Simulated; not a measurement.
**A strain series on Na2S (antifluorite): xy shear, engineering strain (angle)**

Na2S in the antifluorite structure, relaxed with r2SCAN, then strained (xy shear, engineering strain (angle); angles, axes as in the cell below) with the atoms relaxed again within the symmetry that is left. The symmetry is Fm-3m (No. 225, cubic); conventional cell a = 6.511 Å, 23.00 Å³ an atom. S is surrounded by 8 Na at 2.82 Å; Na is surrounded by 4 S at 2.82 Å. Spin-unpolarised throughout; all numbers are computed.

```
CELL_PARAMETERS angstrom
0.00000 3.25543 3.25543
3.25543 0.00000 3.25543
3.25543 3.25543 0.00000
ATOMIC_POSITIONS crystal
S 0.00000 0.00000 0.00000
Na 0.25000 0.25000 0.25000
Na 0.75000 0.75000 0.75000
```

Gaps are the least over each mesh (PBE 8×8×8, r2SCAN 8×8×8, HSE06 6×6×6 when unstrained) and the special points, which keep their unstrained names; stress is the change from the unstrained cell, compression positive.

```tsv
strain (%)	gap, PBE (eV)	gap, r2SCAN (eV)	gap, HSE06 (eV)	edges, HSE06	xy stress, r2SCAN (GPa)	energy rise, r2SCAN (meV/atom)
-4.59	2.460	3.010	3.452	Γ	+0.89	2.9
-0.5	2.527	3.081	3.519	Γ	+0.10	0.0
0.0	2.534	3.088	3.526	Γ	0.00	0.0
+3.0	2.488	3.040	3.480	Γ	-0.58	1.2
```

Question: Estimate the row for a strain of +3.77 %.

Answer:
```tsv
strain (%)	gap, PBE (eV)	gap, r2SCAN (eV)	gap, HSE06 (eV)	edges, HSE06	xy stress, r2SCAN (GPa)	energy rise, r2SCAN (meV/atom)
+3.77	2.475	3.026	3.467	Γ	-0.73	2.0
```

The meshes of the hybrids are coarse, so their gaps aren't converged to the digits shown.

Wall times with 3 atoms in the input: PBE single point (5 runs), 1.6 to 6.3 s each; r2SCAN single point (5 runs), 3.9 to 11 s each; HSE06 single point (5 runs), 37 s to 3 min each. They ran on 2 to 4 threads of Arm Neoverse V1 (where recorded). The times give a sense of scale, and aren't a controlled comparison. Some hosts were shared, so the times are rough. The program was a development build.
